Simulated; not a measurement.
Input

```yaml
crystal:
  lattice:
    - [14.0, 0.0, 0.0]
    - [0.0, 14.4, 0.0]
    - [0.0, 0.0, 14.8]
  atoms:
    - { symbol: Ni, position: [0.5, 0.5, 0.5], spin: 0.01 }
  symmetry: { detect: false, time_reversal: true }
hamiltonian:
  xc: revpbe
  pseudopotentials:
    kind: paw
    paw:
      Ni: "pseudopotentials/Ni.paw"
basis:
  ecutwfc: 420
  fft_grid_basis: typed
kpoints:
  mp_grid: { grid: [1, 1, 1], shift: [0, 0, 0] }
magnetization:
  spin_polarized: true
scf:
  occupations: { method: fermi_dirac, width: 0.01 }
```

Output

```
Engine: dft, aarch64-unknown-linux-gnu
Pseudopotentials: kind: paw
Pseudopotential: Ni, paw, valence charge 18, recommended cutoff 420 eV (normal) 
Functional definition: revPBE
  parameter kappa = 1.245
  parameter beta = 0.06672455060314922
  exchange = pbe_x(kappa = kappa, mu = beta*pi^2/3)
  correlation = pbe_c(beta = beta)
Crystal: 1 atoms, lattice volume = 2983.680 Å³
Basis set: ecut = 420 eV, 58327 PW (Γ)
Bands: 14, of which v1, the nominal top of the filled ones, is band 9 counted from 1 (8 counted from 0)
Symmetry: 1 space group operations
k-points: 1
Non-local potential: Ni, projectors of the file, l = 0: 3, l = 1: 2, l = 2: 3, l = 3: 1
PAW form: soft (Blöchl's): semilocal exchange-correlation on the pseudo side does not see the compensation charge
PAW frozen core: Ni, regenerated for the run's functional, and the local potential with it (the file was generated under x = pbe(κ = 0.804, μ = 0.2195149727645171), c = pbe(β = 0.06672455060314922))
PAW one-centre angular grid: Ni, 590 points (default); XC on 64 Gauss nodes
Initial density: superposition of atomic densities (neutral atoms: chi_scale 0, normalization atom)
Starting moments: Σ|m| = 0.01 μB on 1 of 1 site
Initial wavefunctions: pseudopotential atomic-orbital guess
Functional: x = revpbe(κ = 1.245, μ = 0.2195149727645171), c = pbe(β = 0.06672455060314922)
SCF iter   1: F=—  HF=-5837.536023 eV  |F-HF|=—  |Δ(HF+E_count)|=         —  Δρ=1.73e-2 (↑1.73e-2 ↓3.17e-3)  dr2=4.54e0  dr2_m=2.76e0  M=1.203 μB ∫|m|=1.208 μB  β_m=0.30  ethr=3.10e-3  ⟨swp⟩=8.0  Hψ=220  notcnv=0
Mixer restart at iter 1: flushing history
spin=Collinear: Resta preconditioning applied to the charge; magnetization (m = ρ↑ − ρ↓) channel mixes plain (no charge-response kernel on spin).
SCF iter   2: F=—  HF=-5839.104034 eV  |F-HF|=—  |Δ(HF+E_count)|=    1.57e0  Δρ=1.62e-2 (↑7.05e-3 ↓1.62e-2)  dr2=1.59e0  dr2_m=3.64e0  M=2.000 μB ∫|m|=2.006 μB  β_m=0.34  ethr=3.10e-3  ⟨swp⟩=5.0  Hψ=101  notcnv=0
SCF iter   3: F=—  HF=-5838.059078 eV  |F-HF|=—  |Δ(HF+E_count)|=    1.04e0  Δρ=9.24e-3 (↑9.24e-3 ↓2.67e-3)  dr2=2.58e0  dr2_m=4.25e-1  M=2.000 μB ∫|m|=2.004 μB  β_m=0.20  ethr=3.10e-3  ⟨swp⟩=3.0  Hψ=76  notcnv=0
SCF iter   4: F=—  HF=-5838.481488 eV  |F-HF|=—  |Δ(HF+E_count)|=   4.22e-1  Δρ=2.46e-3 (↑2.46e-3 ↓8.27e-4)  dr2=1.08e-1  dr2_m=6.61e-2  M=2.000 μB ∫|m|=2.004 μB  β_m=0.34  ethr=3.10e-3  ⟨swp⟩=3.0  Hψ=68  notcnv=0
SCF iter   5: F=—  HF=-5839.208414 eV  |F-HF|=—  |Δ(HF+E_count)|=         —  Δρ=5.79e-3 (↑2.75e-4 ↓5.79e-3)  dr2=1.39e-1  dr2_m=2.34e-1  M=2.000 μB ∫|m|=2.052 μB  β_m=1.00  ethr=5.98e-4  ⟨swp⟩=3.5  Hψ=65  notcnv=0  κ⁻¹=1.9e-3(r=3)
SCF iter   6: F=—  HF=-5838.949085 eV  |F-HF|=—  |Δ(HF+E_count)|=   2.59e-1  Δρ=1.57e-3 (↑1.69e-4 ↓1.57e-3)  dr2=5.71e-2  dr2_m=1.44e-2  M=2.000 μB ∫|m|=2.048 μB  β_m=0.34  ethr=2.78e-4  ⟨swp⟩=2.5  Hψ=58  notcnv=0
...
SCF iter  34: F=-5839.023528 eV  HF=-5839.023653 eV  |F-HF|=1.25e-4  |Δ(HF+E_count)|=   3.20e-4  Δρ=9.87e-5 (↑2.71e-5 ↓9.87e-5)  dr2=2.40e-4  dr2_m=4.41e-5  M=2.000 μB ∫|m|=2.065 μB  β_m=0.67  ethr=4.71e-7  ⟨swp⟩=2.5  Hψ=62  notcnv=0
SCF iter  35: F=-5839.023713 eV  HF=-5839.023742 eV  |F-HF|=2.84e-5  |Δ(HF+E_count)|=   8.84e-5  Δρ=7.27e-5 (↑8.55e-6 ↓7.27e-5)  dr2=9.79e-5  dr2_m=3.30e-5  M=2.000 μB ∫|m|=2.064 μB  β_m=0.83  ethr=4.71e-7  ⟨swp⟩=3.5  Hψ=72  notcnv=0
SCF iter  36: F=-5839.023755 eV  HF=-5839.023736 eV  |F-HF|=1.84e-5  |Δ(HF+E_count)|=   5.14e-6  Δρ=5.50e-5 (↑2.90e-6 ↓5.50e-5)  dr2=1.85e-5  dr2_m=2.10e-5  M=2.000 μB ∫|m|=2.064 μB  β_m=0.91  ethr=4.71e-7  ⟨swp⟩=2.5  Hψ=55  notcnv=0
SCF iter  37: F=-5839.023748 eV  HF=-5839.023737 eV  |F-HF|=1.08e-5  |Δ(HF+E_count)|=   5.60e-7  Δρ=4.59e-5 (↑6.30e-6 ↓4.59e-5)  dr2=1.22e-5  dr2_m=1.41e-5  M=2.000 μB ∫|m|=2.064 μB  β_m=0.68  ethr=1.03e-7  ⟨swp⟩=2.5  Hψ=65  notcnv=0
SCF iter  38: F=-5839.023766 eV  HF=-5839.023764 eV  |F-HF|=1.82e-6  |Δ(HF+E_count)|=   2.68e-5  Δρ=1.61e-5 (↑1.09e-6 ↓1.61e-5)  dr2=1.23e-6  dr2_m=1.79e-6  M=2.000 μB ∫|m|=2.064 μB  β_m=0.84  ethr=6.80e-8  ⟨swp⟩=2.0  Hψ=46  notcnv=0
SCF iter  39: F=-5839.023769 eV  HF=-5839.023769 eV  |F-HF|=8.75e-9  |Δ(HF+E_count)|=   5.02e-6  Δρ=1.19e-6 (↑2.08e-7 ↓1.19e-6)  dr2=1.08e-8  dr2_m=1.10e-8  M=2.000 μB ∫|m|=2.064 μB  β_m=0.92  ethr=6.81e-9  ⟨swp⟩=3.0  Hψ=52  notcnv=0
SCF iter  40: F=-5839.023769 eV  HF=-5839.023769 eV  |F-HF|=5.34e-9  |Δ(HF+E_count)|=   2.39e-8  Δρ=8.94e-7 (↑1.19e-7 ↓8.94e-7)  dr2=5.48e-9  dr2_m=5.87e-9  M=2.000 μB ∫|m|=2.064 μB  β_m=0.96  ethr=5.98e-11  ⟨swp⟩=2.0  Hψ=46  notcnv=0
SCF iter  41: F=-5839.023769 eV  HF=-5839.023769 eV  |F-HF|=6.66e-8  |Δ(HF+E_count)|=   2.19e-8  Δρ=2.52e-6 (↑1.88e-7 ↓2.52e-6)  dr2=9.67e-8  dr2_m=3.97e-8  M=2.000 μB ∫|m|=2.064 μB  β_m=0.96  ethr=3.04e-11  ⟨swp⟩=1.0  Hψ=82  notcnv=0  recentre
SCF iter  42: F=-5839.023769 eV  HF=-5839.023769 eV  |F-HF|=2.52e-8  |Δ(HF+E_count)|=  7.19e-10  Δρ=8.46e-7 (↑4.24e-7 ↓8.46e-7)  dr2=2.81e-8  dr2_m=1.72e-9  M=2.000 μB ∫|m|=2.064 μB  β_m=0.69  ethr=3.04e-11  ⟨swp⟩=3.0  Hψ=66  notcnv=0
SCF iter  43: F=-5839.023769 eV  HF=-5839.023769 eV  |F-HF|=1.43e-8  |Δ(HF+E_count)|=   2.50e-9  Δρ=1.09e-6 (↑6.76e-8 ↓1.09e-6)  dr2=2.00e-8  dr2_m=7.53e-9  M=2.000 μB ∫|m|=2.064 μB  ethr=3.04e-11  ⟨swp⟩=1.0  Hψ=81  notcnv=0
SCF 1 converged in 43 iterations: F = -5839.023769 eV  dr2 = 2.00e-8
iteration 43: the least curvature of the free energy that was read at this close is 0.001 (0.047 in the run's own bands): near zero (its residual is 0.005), and the free energy falls along no way that was tried (none was if the reading's last walks met no value under 0.05)
at 9 of the mixer's solves, the last at iteration 30, it left a direction of its history that read negative out of its fit and stepped the other way along it
SCF converged after 43 iterations
Magnetization: 2.0000 μB (10.0000 up, 8.0000 down)
Absolute magnetization: 2.0648 μB (∫|ρ↑−ρ↓|, with the PAW one-centre terms)
Spin contamination: 0.0021 ħ² per cell (⟨S²⟩ above its minimum at these occupations)
Per-site moments (μB) at R_I (Å): [(1.9999881742062893, 5.775)]
Free energy (F): -5839.023769 eV
Harris-Foulkes:  -5839.023769 eV  (|F-HF|=1.43e-8)
Internal energy: -5839.023673 eV  (E = F + TS)
E sigma→0 (E₀):  -5839.023721 eV
Entropy (-TS):   -0.000096 eV (-0.096 meV/atom)
Fermi energy:    -4.182535 eV
--- Per-component energies (eV) ---
  E_band       = -672.366265
  E_kinetic    = 278.244937
  E_local      = -8213.836074  (includes V_loc(G=0)·N_el)
  E_nonlocal   = 650.336816
  E_hartree    = 3629.524026
  E_xc         = -78.854598
  E_vxc        = -100.610807  (∫ρ·V_xc dr)
  E_paw        = -1645.019315  (= ΣΔE_a)
  E_vpaw       = -545.564031  (= ΣTr[D̂ρ^β])
  E_aug_tail   = 0.000537  (compensation charges beyond the density's cutoff)
  E_ewald      = -459.388518
  E_core_change = -0.031482  (= ΣΔE_core)
  E_smearing   = -0.000096  (= −TS)
  E_closure    = 0.000000  (closes the sum)
  Σ components = -5839.023769   (vs F -5839.023769, Δ=0.00e0)
--- Band table (eV) ---
  k-point 0 ↑: bands = ["-107.7109", "-68.9485", "-67.8972", "-67.3814", "-7.2579", "-6.0704", "-5.7698", "-5.7675", "-5.4317", "-4.9058", "-1.0624", "-1.0452", "-0.7518", "-0.1765"]
  k-point 0 ↓: bands = ["-106.2478", "-66.9440", "-66.6504", "-66.2886", "-5.2942", "-5.0165", "-4.5266", "-4.2573", "-4.1078", "-3.9534", "-0.5297", "-0.4067", "-0.3460", "-0.0643"]
```

Command:

```sh
dft run input.yaml --threads 4 --pin off --max-ram 8192MiB --backend cpu --events-out ev --progress --plain --runs-dir out
```

On 4 threads of Arm Neoverse V2 (shared host) this took about 62 s of wall time and 240 s of CPU time, with 1.5 GiB at the peak.
